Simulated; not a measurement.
# Al$_{3}$NiPd$_{2}$ (P-3m1)

The calculation used an electronic-structure code, DFT PBE, scalar-relativistic, plane waves, PAW.

Cutoff 420 eV; k points 12×12×8 on the computed 6-atom cell (Γ-centred); Gaussian smearing, width 0.10 eV; no spin polarisation.

The structure is relaxed at this level of theory with its symmetry kept, and needn't be the ground state of this composition.

Space group P-3m1 (No. 164), trigonal, a = 4.271 Å, c = 5.243 Å. Al on a site of symmetry 3m is surrounded by 5 Pd at 2.56–2.68 Å, 3 Ni at 2.60 Å and 6 Al at 2.96–3.06 Å; around Al on a site of symmetry -3m lie 6 Pd at 2.62 Å, 2 Ni at 2.62 Å and 6 Al at 3.06 Å; Ni is surrounded by 8 Al at 2.60–2.62 Å and 6 Pd at 3.02 Å; around Pd lie 8 Al at 2.56–2.68 Å, 3 Ni at 3.02 Å and 3 Pd at 3.03 Å.

| Property | Result |
| --- | --- |
| Volume per atom | 13.81 Å³ |
| Formation energy from the elements' standard states (uncorrected) | -0.765 eV/atom |
| Kohn–Sham band gap | none (metal) |
| Density of states at the Fermi level | 2.4 states/eV per cell |
| Orbital (Löwdin) character within 0.5 eV of the Fermi level | Al 3p 39 %, Ni 3d 28 %, Pd 4d 19 %, unprojected 5 % |
| Bader charge by site (e) | Al (2 in the cell) 1.64, Al (1 in the cell) 1.67, Ni (1 in the cell) -1.16, Pd (2 in the cell) -1.90 |

A magnetic start lost its moments in a first run, so spin was left out; other magnetic orders weren't tried.

Another cell of Al3NiPd2 relaxed alike, in P4/mmm, lies 17 meV/atom lower, so this cell isn't the stable form at this level.

The cell was found from a structure generator's guess, not taken from experiment. Löwdin shares on free-atom orbitals overweight diffuse shells.

Wall times with 6 atoms in the input, where recorded: PBE single point (2 runs), 8 to 72 s each; PBE cell relaxation (2 runs), 44 to 56 s each. They ran on one thread of Intel Xeon 6975P-C (Granite Rapids). Launch command: `dft run input.yaml --threads 1 --pin off --max-ram 2560MiB --backend cpu --events-out ev --progress --plain --runs-dir out`. Each time covers all that its run computed. The hosts were shared, and the program was a development build.
